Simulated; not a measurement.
Base run

Input (lattice in Å, positions in fractions of it; a bare `kind: paw` takes the build's default datasets)
```yaml
crystal:
  lattice:
    - [4.7, 0, 0]
    - [0, 4.7, 0]
    - [0, 0, 3.31]
  atoms:
    - { symbol: Fe, position: [0, 0, 0], spin: 4 }
    - { symbol: Fe, position: [0.5, 0.5, 0.5], spin: -4 }
    - { symbol: F, position: [0.3, 0.3, 0] }
    - { symbol: F, position: [0.7, 0.7, 0] }
    - { symbol: F, position: [0.8, 0.2, 0.5] }
    - { symbol: F, position: [0.2, 0.8, 0.5] }
kpoints:
  mp_grid: { grid: [4, 4, 6] }
hamiltonian:
  xc: pbe
  pseudopotentials: { kind: paw }
  hubbard: { sites: [{ species: Fe, l: d, u_eff: 4 }] }
scf:
  occupations: { method: fixed }
output:
  forces: true
  stress: true
  eigenvalues: true
magnetization:
  spin_polarized: true
```

Computed with a development build, PBE+U, plane waves, PAW datasets (generated soft set 1).

The cutoff used is 420 eV.

The stress includes the program's correction for the finite plane-wave basis.

The base run takes the build's default projectors for U.

It gives a pressure of 5.96 GPa and an rms force of 0.029 eV/Å, with a gap of 3.24 eV on the mesh.

Question: What changes with orthogonalised all-electron atomic projectors for U?

Answer: The pressure drops by 0.20 GPa, the forces move by 3.8 meV/Å (rms), the gap stays the same within 0.01 eV.

Question: What changes with atomic projectors for U?

Answer: The pressure rises by 1.16 GPa, the forces move by 17.8 meV/Å (rms), the gap decreases by 0.06 eV.

A gap read on the mesh is an upper bound of this method's gap, since the mesh can miss a band edge. With open shells the self-consistent state may not be the lowest one. Semilocal functionals give gaps that mostly lie well below measured ones.
